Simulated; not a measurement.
Suppose ZnCd2SeS2 takes space group P3m1 (No. 156), with Zn on 1a; Cd on 1b and 1c; Se on 1b; S on 1c and 1a. This trial cell of ZnCd2SeS2 was written down by chemical analogy.

The calculation used DFT PBE, scalar-relativistic, plane waves, PAW. Cutoff 420 eV, Γ-centred mesh, Gaussian smearing, no spin polarisation.

Energies over the elements count from the elements' standard structures at the same level, with no fitted energy shifts.

Question: Which cell and coordinates does it relax to?

Answer:

Space group P3m1 (No. 156). a = 4.127 Å, b = 4.127 Å, c = 10.235 Å, α = 90.00°, β = 90.00°, γ = 120.00°
| atom | site | symmetry | x | y | z |
| --- | --- | --- | --- | --- | --- |
| Zn | 1a | 3m. | 0.0000 | 0.0000 | 0.0009 |
| Cd | 1b | 3m. | 0.3333 | 0.6667 | 0.3185 |
| Cd | 1c | 3m. | 0.6667 | 0.3333 | 0.6861 |
| Se | 1b | 3m. | 0.3333 | 0.6667 | 0.5785 |
| S | 1c | 3m. | 0.6667 | 0.3333 | 0.9355 |
| S | 1a | 3m. | 0.0000 | 0.0000 | 0.2304 |

Zn has 4 S at 2.35–2.48 Å; around Cd on its first site lie 3 S at 2.55 Å and 1 Se at 2.66 Å; around Se lie 4 Cd at 2.63–2.66 Å; around S on its first site lie 3 Zn at 2.48 Å and 1 Cd at 2.55 Å; 2 more sites not described. Another local minimum with the same sites may exist.

Question: Where does its energy lie, and is it a metal?

Answer: The formation energy is −0.658 eV/atom and the gap on the 12×12×4 mesh of the 6-atom cell is 0.66 eV.

The last run used Gaussian smearing of 0.02 eV. Kohn–Sham gaps at this level usually fall short of measured ones. The reference forms of S and Se are held partly by dispersion forces, which this level lacks. A structure relaxed within its symmetry needn't be a true minimum. Another cell of the same search, in Imm2, lies 29 meV/atom lower, so this cell isn't the stable form at this level.

Timing: 3 of the runs behind this (PBE cell relaxation; inputs of 6 atoms) needed 26 s to 2.8 min of wall time each, on one thread of Intel Xeon Platinum 8488C (Sapphire Rapids). Launch command: `dft run input.yaml --threads 1 --pin off --max-ram 2560MiB --backend cpu --events-out ev --progress --plain --runs-dir out`. The hosts were shared with other jobs. The program was a development build.
